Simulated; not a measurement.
Method: DFT PBE, scalar-relativistic, plane waves, PAW. All cells share a 420 eV cutoff and Γ-centred k meshes spaced about 0.3 Å⁻¹ or finer (0.25 for metals, 2π included). No spin polarisation.

This relaxed Ta4In cell comes from a structure search over trial cells.

```
Ta In
1.0
    -1.72511    1.72511    7.93474
     1.72511   -1.72511    7.93474
     1.72511    1.72511   -7.93474
Ta In
4 1
Direct
  0.19945 0.19945 0.00000
  0.60545 0.60545 0.00000
  0.39454 0.39454 0.00000
  0.80054 0.80054 0.00000
  0.00000 0.00000 0.00000
```

Task: Is it a true minimum?

Result: As far as tested, yes. The phonons at Γ show no imaginary mode. (Phonon run: 12×12×12 k mesh, Gaussian smearing of 0.10 eV.) After random moves of the atoms it relaxes back. Other q points weren't tested. The optical modes at Γ run from 99 to 171 cm⁻¹. Around Ta on its first site lie 8 Ta at 2.86–2.92 Å, 1 Ta at 3.10 Å, 1 In at 3.17 Å and 4 Ta at 3.45 Å; Ta on its second site has 4 Ta at 2.86 Å, 4 In at 2.96 Å, 1 Ta at 3.10 Å and 5 Ta at 3.35–3.45 Å; In is surrounded by 8 Ta at 2.96 Å, 2 Ta at 3.17 Å and 4 In at 3.45 Å.

These runs have no spin–orbit coupling, which can matter for Ta. Phonons of metals hang on the k mesh and the smearing.

Wall time of the runs, where recorded: PBE cell relaxation (5 atoms), 45 s on one thread; PBE phonon run, 4.1 min on 3 threads. They ran on AMD EPYC 9R45 (Zen 5). This isn't a like-for-like benchmark. The hosts were shared, and the program was a development build.
